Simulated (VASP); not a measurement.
CaS:

```
CELL_PARAMETERS angstrom
0.00000 3.71916 3.71916
3.71916 0.00000 3.71916
3.71916 3.71916 0.00000
ATOMIC_POSITIONS crystal
Ca 0.25000 0.25000 0.25000
Ca 0.00000 0.00000 0.00000
S 0.75000 0.75000 0.75000
S 0.50000 0.50000 0.50000
```

The cell was built by a generator and needn't be a form met in nature.

```yaml
Program: VASP 6.6.1
Task: relaxation of cell and atoms
Functional: PBE
Potentials_or_basis: VASP PAW PBE potentials, release 64 (Ca_sv, S)
Cutoff: 600 eV
k_mesh: 6 × 6 × 6
Occupations: gaussian, width 0.05 eV
Spin: no spin polarisation
```

At the start: pressure -6.0 GPa; volume 25.72 Å³/atom.

Q: How do energy, volume and symmetry change on relaxing?

A: Over 6 steps the energy falls by 91.7 meV/atom and the volume is 21.50 Å³/atom (-16.4 %); space group Fd-3m (No. 227, to 0.05 Å).

The path:
```tsv
step	energy change (eV)	largest force (eV/Å)	pressure (GPa)	volume (Å³)
1	0.0000	0.0000	-6.00	102.89
2	-0.3500	0.0000	-1.63	89.20
3	-0.3667	0.0000	-0.17	86.22
4	-0.3668	0.0000	0.12	85.90
5	-0.3668	0.0000	-0.11	86.11
6	-0.3668	0.0000	0.03	86.01
```

Final structure:
```cif
data_structure
_symmetry_space_group_name_H-M 'P 1'
_symmetry_Int_Tables_number 1
_cell_length_a 4.9547
_cell_length_b 4.9547
_cell_length_c 4.9547
_cell_angle_alpha 60.000
_cell_angle_beta 60.000
_cell_angle_gamma 60.000
_cell_volume 86.01
loop_
_atom_site_label
_atom_site_type_symbol
_atom_site_fract_x
_atom_site_fract_y
_atom_site_fract_z
_atom_site_occupancy
Ca1 Ca 0.25000 0.25000 0.25000 1
Ca2 Ca 0.00000 0.00000 0.00000 1
S1 S 0.75000 0.75000 0.75000 1
S2 S 0.50000 0.50000 0.50000 1
```

Caveat: the volume moved by over 15 % at a fixed basis, so the end points are rough.

The PBE cell relaxation behind this (4 atoms in its input) took 2.1 min of wall time on one MPI rank of Intel Xeon 6975P-C (Granite Rapids). The command was `mpirun -np 1 vasp_std > vasp.out`. The host was shared, so the time is rough.
